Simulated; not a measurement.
# GdAlO3: from a guess to a relaxed structure

The task: take a trial cell of GdAlO3 to zero force and stress.

Computed with an electronic-structure code (DFT PBE, scalar-relativistic, plane waves, PAW, unless a step's input says otherwise).

### 1 The starting structure

The structure is tetragonal, space group P4/mmm (No. 123). Conventional cell: a = 3.808 Å, b = 3.808 Å, c = 3.961 Å, α = 90.00°, β = 90.00°, γ = 90.00°. Gd (site symmetry 4/mmm) has 12 O at 2.69 to 2.75 Å as nearest neighbours. Al (site symmetry 4/mmm) is surrounded by 6 O at 1.90 to 1.98 Å. O (site symmetry 4/mmm) is surrounded by 2 Al at 1.98 Å and 4 Gd at 2.69 Å. O (site symmetry mmm) has 2 Al at 1.90 Å and 4 Gd at 2.75 Å as nearest neighbours.

Coordinates:

```xyz
5
Lattice="3.8079 0.0000 0.0000 0.0000 3.8079 0.0000 0.0000 0.0000 3.9611" Properties=species:S:1:pos:R:3 pbc="T T T"
Gd    1.9040    1.9040    1.9805
Al    0.0000    0.0000    0.0000
O     0.0000    0.0000    1.9805
O     1.9040    0.0000    0.0000
O     0.0000    1.9040    0.0000
```

Recipe of the guess: species swapped into a database cell of LaCuO3 (P4/mmm, No. 123), with Gd on the La sites and Al on the Cu sites. The dimensions are guesses.

### 2 Probe: one point on a coarse mesh

File input.yaml:

```yaml
crystal:
  lattice:
    - [3.80793224, 0.0, 0.0]
    - [0.0, 3.80793224, 0.0]
    - [0.0, 0.0, 3.96109826]
  atoms:
    - { symbol: Gd, position: [0.5, 0.5, 0.5], spin: 7.0 }
    - { symbol: Al, position: [0.0, 0.0, 0.0] }
    - { symbol: O, position: [0.0, 0.0, 0.5] }
    - { symbol: O, position: [0.5, 0.0, 0.0] }
    - { symbol: O, position: [0.0, 0.5, 0.0] }
basis:
  ecutwfc: 420
kpoints:
  mp_grid: { grid: [4, 4, 4] }
hamiltonian:
  xc: pbe
scf:
  occupations: { method: gaussian, width: 0.1 }
  lower_state_search: "off"
output:
  forces: true
  stress: true
  eigenvalues: true
  populations: true
magnetization:
  spin_polarized: true
```

The run is started by

```sh
$ dft run input.yaml --threads 1 --pin off --max-ram 2560MiB --backend cpu --events-out ev --progress --plain --runs-dir out
```

The session goes on with these runs: coarse relaxation; another rough relaxation; final relaxation.

What does the calculation give? Wanted: conventional cell; volume; energy over the elements; gap on the mesh; total moment.

**Answer**, as computed:

```
                                                              quantity                                                                      value
                                symmetry at the end (tolerance 0.02 Å)                                                space group Pm-3m (No. 221)
                                                     conventional cell  a = 3.737 Å, b = 3.737 Å, c = 3.737 Å, α = 90.00°, β = 90.00°, γ = 90.00°
                                                                volume                                                              10.44 Å³/atom
energy over the elements (uncorrected; H, N, O, F and Cl as molecules)                                                              -3.17 eV/atom
                                                       gap on the mesh                                                                    1.83 eV
                                                          total moment                                                               7.00 μB/cell
```

In words: The symmetry goes from space group P4/mmm (No. 123) to space group Pm-3m (No. 221), and the volume per atom shrinks by 9.1 % from the first guess. It lies below the elements, which doesn't yet make it stable: competing phases were not computed in this session. No finished test with a distortion of lower symmetry is shown, so the end may be a saddle point. These runs have no spin-orbit coupling; with Gd it would split and shift bands. The open f shell has no Hubbard U here, which places its levels poorly. Other magnetic orders were not searched.

Wall time of the runs with 5 atoms in the input, where recorded: PBE single point, 4.5 s; PBE cell relaxation (3 runs), 9.4 to 21 s each. They ran on one thread of Intel Xeon 6975P-C (Granite Rapids). This isn't a like-for-like benchmark. The hosts were shared, and the program was a development build.
